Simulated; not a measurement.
Start of a relaxation of MgGe₅N:

```
Mg Ge N
1.0
     3.60000    0.00000    0.00000
    -1.80000    3.11769    0.00000
     0.00000    0.00000   10.50000
Mg Ge N
1 5 1
Direct
  0.00000 0.00000 0.00000
  0.33333 0.66667 0.81000
  0.33333 0.66667 0.19000
  0.66667 0.33333 0.33500
  0.66667 0.33333 0.66500
  0.00000 0.00000 0.50000
  0.33333 0.66667 0.00000
```

All numbers below come from DFT PBE, scalar-relativistic, plane waves, PAW. Cutoff 420 eV, Gaussian smearing, Γ-centred meshes. Cell and atoms relax first on a coarse mesh, the cell is then made exact in the group found at 0.06 to 0.08 Å, and last on a converged mesh; the steps can't lower the symmetry of their start. No spin polarisation.

A guess keeps its type if space group and coordination stay and the shape of the cell changes little (axis ratios within about 15 %, angles within 6°); the volume may change.

Question: Will the relaxed cell still be of the starting type?

Answer: It keeps its type. The symmetry stays P-6m2 (No. 187). The volume per atom grows by 9.9 %, from 16.8 to 18.5 Å³. The shortest distance goes from 1.99 Å (Ge–N) to 2.07 Å (Ge–N). The ratio c/a of the conventional cell changes by a factor of 0.90. Counting neighbours within 15 % of an atom's shortest distance, the start has Ge 1/6, Mg 3, N 5 and the end Ge 1/6, Mg 3, N 5.

The last run used a 12×12×4 mesh (in the run's order of axes) for its 7-atom cell and Gaussian smearing of 0.10 eV. A later test with randomly moved atoms came back to the same energy, though modes that don't fit the test's cell weren't probed.

In counts of neighbours, a slash parts the counts of unlike sites.

Time and hardware: of two of the runs behind this (PBE cell relaxation; inputs of 7 atoms), the shorter took 46 s of wall time and the longer 4.2 min, on one thread of Arm Neoverse V1. Launch command: `dft run input.yaml --threads 1 --pin off --max-ram 2560MiB --backend cpu --events-out ev --progress --plain --runs-dir out`. The hosts were shared, and the program was a development build.
